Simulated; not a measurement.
Trial structure of Ba3N2, not yet relaxed:

```
Ba N
1.0
     4.84234    0.00000    0.00000
     0.00000    4.84234    0.00000
     0.00000    0.00000    4.84234
Ba N
3 2
Direct
  0.50000 0.00000 0.00000
  0.00000 0.50000 0.00000
  0.00000 0.00000 0.50000
  0.00000 0.00000 0.00000
  0.50000 0.50000 0.50000
```

These are results of an electronic-structure code, DFT PBE, scalar-relativistic, plane waves, PAW, not measurements. Cutoff 420 eV; k points 4×4×4 on the computed 5-atom cell (Γ-centred); Gaussian smearing, width 0.10 eV; no spin polarisation.

Energies over the elements count from the elements' standard structures at the same level (N₂ as a molecule), with no fitted energy shifts.

**Question.** What does a single point on this coarse mesh give?

**Answer.** The pressure is 17.0 GPa (it wants to expand), the largest force is 0.00 eV/Å (symmetry fixes the atoms), and the energy is +0.51 eV/atom against the elements. The shortest distance is 2.42 Å.

**Question.** How much does it gain on relaxing, and where does it end?

**Answer.** Relaxing gains about 0.31 eV/atom (the start's value is from the coarse mesh, so the gain is rough) in 11 ionic steps and ends at +0.20 eV/atom on the finer mesh. The symmetry stays Pm-3m (No. 221). The volume per atom grows by 30.9 %, from 22.7 to 29.7 Å³. The shortest distance goes from 2.42 Å (Ba–N) to 2.65 Å (Ba–N). Conventional cell: a = 5.297 Å. Ba has 2 N at 2.65 Å, 4 N at 3.75 Å and 8 Ba at 3.75 Å; N on its first site has 6 Ba at 2.65 Å; around N on its second site lie 12 Ba at 3.75 Å.

The last run used an 8×8×8 mesh for its 5-atom cell and Gaussian smearing of 0.10 eV. The relaxation can't lower the symmetry of the start. Symmetry constrained the relaxation, so the result can be a saddle point. Another cell of Ba3N2 relaxed alike, in P-4m2, lies 0.41 eV/atom lower, so this cell isn't the stable form at this level.

Wall-clock times with 5 atoms in the input, where recorded: PBE single point (3 runs), 3.2 to 13 s each; PBE cell relaxation (3 runs), 23 to 56 s each. They ran on one thread of Arm Neoverse V1. Launch command: `dft run input.yaml --threads 1 --pin off --max-ram 2560MiB --backend cpu --events-out ev --progress --plain --runs-dir out`. The times give a sense of scale, and aren't a controlled comparison. The hosts were shared with other jobs. The program was a development build.
